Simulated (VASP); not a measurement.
The system is CeN.

```
CELL_PARAMETERS angstrom
0.00000 2.50550 2.50550
2.50550 0.00000 2.50550
2.50550 2.50550 0.00000
ATOMIC_POSITIONS crystal
Ce 0.50000 0.50000 0.50000
N 0.00000 0.00000 0.00000
```

The cell was built by a generator and isn't the measured one.

```yaml
Program: VASP 6.6.1
Task: relaxation of cell and atoms
Functional: LDA
Potentials_or_basis: VASP PAW LDA potentials, release 64 (Ce, N)
Cutoff: 600 eV
k_mesh: 7 × 7 × 7
Occupations: fermi-dirac, width 0.05 eV
Spin: collinear spin, ferromagnetic start
Starting_moments: "[1.0, 0.0] μB"
```

At the start: pressure -4.3 GPa; volume 15.73 Å³/atom.

Q: How do energy, volume and symmetry change on relaxing?

A: Over 3 steps the energy falls by 5.5 meV/atom and the volume is 15.33 Å³/atom (-2.5 %); space group Fm-3m (No. 225, to 0.05 Å); moment 0.00 μB per cell.

Step by step:
```
step  energy change (eV)  largest force (eV/Å)  pressure (GPa)  volume (Å³)
   1              0.0000                0.0000           -4.31        31.46
   2              0.0109                0.0000            6.73        29.57
   3             -0.0110                0.0000           -0.09        30.66
```

Final structure:
```xyz
2
Lattice="0.0000 2.4841 2.4841 2.4841 0.0000 2.4841 2.4841 2.4841 0.0000" Properties=species:S:1:pos:R:3 pbc="T T T"
Ce    2.4841    2.4841    2.4841
N     0.0000    0.0000    0.0000
```

Caveat: the magnetic or orbital state may not be the lowest; without U or exact exchange the f levels are misplaced, which can close gaps and shift moments and volumes.

Timing: the LDA cell relaxation behind this (2 atoms in its input) took 58 s (wall time) on one MPI rank of Intel Xeon 6975P-C (Granite Rapids). Command: `mpirun -np 1 vasp_std > vasp.out`. The host was shared with other jobs, which can slow a run.
